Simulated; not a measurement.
Is this Pd3PtS8 structure a true minimum?

The structure comes from a generated guess, relaxed at this level; another structure or a mixture of phases may lie lower.

Method: DFT PBE, scalar-relativistic, plane waves, PAW. Plane waves to 420 eV, a k mesh through Γ of 6×6×4 on the computed 12-atom cell and Gaussian smearing (0.02 eV); no spin polarisation.

The cell below (12 atoms, space group P-1 (No. 2)) is relaxed within its symmetry.

```yaml
crystal:
  lattice:
    - [5.48608, -0.00077, -0.00455]
    - [-0.00253, 5.57723, -0.00686]
    - [-0.05277, -0.05460, 9.03927]
  atoms:
    - { symbol: Pd, position: [0.00000, 0.50000, 0.50000] }
    - { symbol: Pd, position: [0.50000, 0.50000, 0.00000] }
    - { symbol: Pd, position: [0.00000, 0.00000, 0.00000] }
    - { symbol: Pt, position: [0.50000, 0.00000, 0.50000] }
    - { symbol: S, position: [0.60586, 0.11220, 0.06980] }
    - { symbol: S, position: [0.10432, 0.38781, 0.93015] }
    - { symbol: S, position: [0.39427, 0.61300, 0.42977] }
    - { symbol: S, position: [0.89254, 0.88903, 0.56954] }
    - { symbol: S, position: [0.10746, 0.11097, 0.43046] }
    - { symbol: S, position: [0.60573, 0.38700, 0.57023] }
    - { symbol: S, position: [0.89568, 0.61219, 0.06985] }
    - { symbol: S, position: [0.39414, 0.88780, 0.93020] }
```

For the test it was strained at random (σ = 1.5 % a component), the atoms were moved at random (σ = 0.05 Å), and all was relaxed again on a coarse 4×4×2 mesh (in the run’s order of axes) with 0.10 eV smearing, with no symmetry imposed.

No dispersion correction is applied, so the spacing and binding between layers, chains or molecules are poorly described. These runs have no spin–orbit coupling, which can matter for Pt.

Question: Is the structure stable against such a distortion?

Answer: It returns, within 1 meV/atom of the unmoved cell on that mesh and with the same symmetry when read at 0.1 Å (P1 at 0.01 Å, so small strains and shifts remain). No instability shows in this cell; modes of other wave vectors, which need another repeat, aren't tested.

Wall time of the runs with 12 atoms in the input, where recorded: PBE single point, 14 s; PBE cell relaxation (2 runs), 95 s to 5.3 min each. They ran on 4 threads of Intel Xeon at 2.5 GHz (Skylake/Cascade Lake). Launch command: `dft run input.yaml --threads 4 --pin off --max-ram 8192MiB --backend cpu --events-out ev --progress --plain --runs-dir out`. The times give a sense of scale, and aren't a controlled comparison. The hosts were shared with other jobs. The program was a development build.
